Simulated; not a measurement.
The calculation used an electronic-structure code, DFT PBE, scalar-relativistic, plane waves, PAW. All cells share a 420 eV cutoff and Γ-centred k meshes spaced at most about 0.3 Å⁻¹ (about 0.25 or finer for metals, 2π included). No spin polarisation.

Temperature and zero-point effects are left out.

Question: Which of these relaxed structures of Sc4SiN is the lowest in energy?
A.

```
Sc Si N
1.0
     3.54933   -4.05057    0.00000
     3.54933    4.05057    0.00000
     0.00000    0.00000    4.79232
Sc Si N
4 1 1
Direct
  0.72818 0.72818 0.00000
  0.27182 0.27182 0.00000
  0.00000 0.50000 0.50000
  0.50000 0.00000 0.50000
  0.50000 0.50000 0.50000
  0.00000 0.00000 0.00000
```

B.

```
Sc Si N
1.0
     0.00000    4.41375    4.41375
     4.41375    0.00000    4.41375
     4.41375    4.41375    0.00000
Sc Si N
4 1 1
Cartesian
  1.1494 1.1494 1.1494
  1.1494 3.2644 3.2644
  3.2644 3.2644 1.1494
  3.2644 1.1494 3.2644
  4.4138 4.4138 4.4138
  0.0000 0.0000 0.0000
```

C.

```
Sc Si N
1.0
     2.94986    0.00000    0.00000
     0.00000    2.94986    0.00000
     0.00000    0.00000   11.81432
Sc Si N
4 1 1
Direct
  0.50000 0.50000 0.10875
  0.00000 0.00000 0.65895
  0.00000 0.00000 0.34105
  0.50000 0.50000 0.89125
  0.50000 0.50000 0.50000
  0.00000 0.00000 0.00000
```

Answer: C. The next of these, A, lies 0.49 eV/atom higher. Forms: C P4/mmm; A Cmmm; B F-43m. Counting Sc or Si atoms around N (for each partner element, those within 1.25 times its shortest distance or 1.15 times the sum of covalent radii, where it is the nearest in units of that sum or under 1.3): C has N 8; A has N 2; B has N 4. All come from invented guesses.

A magnetic state wasn't ruled out in cells without spin, among them P4/mmm, Cmmm, F-43m. Cells relaxed within their symmetry can be saddle points. Some types were kept out of the candidates beforehand, so the set may lack a known form.
